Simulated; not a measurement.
Method: DFT PBE, scalar-relativistic, plane waves, PAW. Settings of the last relaxation (6-atom cell): 420 eV, 12×12×6 k points, Gaussian smearing of 0.10 eV, no spin polarisation.

Energies over the elements count from the elements' standard structures at the same level (N₂ as a molecule), with no fitted energy shifts.

Problem. Propose a candidate for a trigonal metal made of N, Ti and Zr, with a formation energy near −1.69 eV/atom and about 11 Å³ per atom, in a cell of 6 atoms. Its symmetry should be P-3m1 (No. 164).

Solution. Zr2TiN3, space group P-3m1 (No. 164). Zr has 6 N at 2.27–2.28 Å, 3 Ti at 3.12 Å and 9 Zr at 3.18–3.27 Å; Ti has 6 N at 2.18 Å and 6 Zr at 3.12 Å; around N on a site of symmetry 3m lie 3 Ti at 2.18 Å and 3 Zr at 2.27 Å; N on a site of symmetry -3m is surrounded by 6 Zr at 2.28 Å.

```cif
data_structure
_symmetry_space_group_name_H-M 'P 1'
_symmetry_Int_Tables_number 1
_cell_length_a 3.1783
_cell_length_b 3.1783
_cell_length_c 7.7482
_cell_angle_alpha 90.000
_cell_angle_beta 90.000
_cell_angle_gamma 120.000
_cell_volume 67.78
loop_
_atom_site_label
_atom_site_type_symbol
_atom_site_fract_x
_atom_site_fract_y
_atom_site_fract_z
_atom_site_occupancy
Zr1 Zr 0.33333 0.66667 0.67493 1
Zr2 Zr 0.66667 0.33333 0.32507 1
Ti1 Ti 0.00000 0.00000 0.00000 1
N1 N 0.66667 0.33333 0.84722 1
N2 N 0.00000 0.00000 0.50000 1
N3 N 0.33333 0.66667 0.15278 1
```

| Property | Result |
| --- | --- |
| Volume per atom | 11.30 Å³ |
| Density | 6.67 g/cm³ |
| Formation energy | −1.69 eV/atom |
| Gap on the 12×12×6 mesh of the 6-atom cell | 0 eV (a metal) |

The structure comes from a generated guess, relaxed at this level; another structure or a mixture of phases may lie lower. The answer needn't be unique; the calculation gave this one.

Symmetry constrained the relaxation, so the result can be a saddle point.

Wall time of the runs with 6 atoms in the input, where recorded: PBE single point, 18 s; PBE cell relaxation (2 runs), 83 s to 2.1 min each. They ran on one thread of Intel Xeon at 2.7 GHz. Launch command: `dft run input.yaml --threads 1 --pin off --max-ram 2560MiB --backend cpu --events-out ev --progress --plain --runs-dir out`. The times give a sense of scale, and aren't a controlled comparison. The hosts were shared with other jobs. The program was a development build.
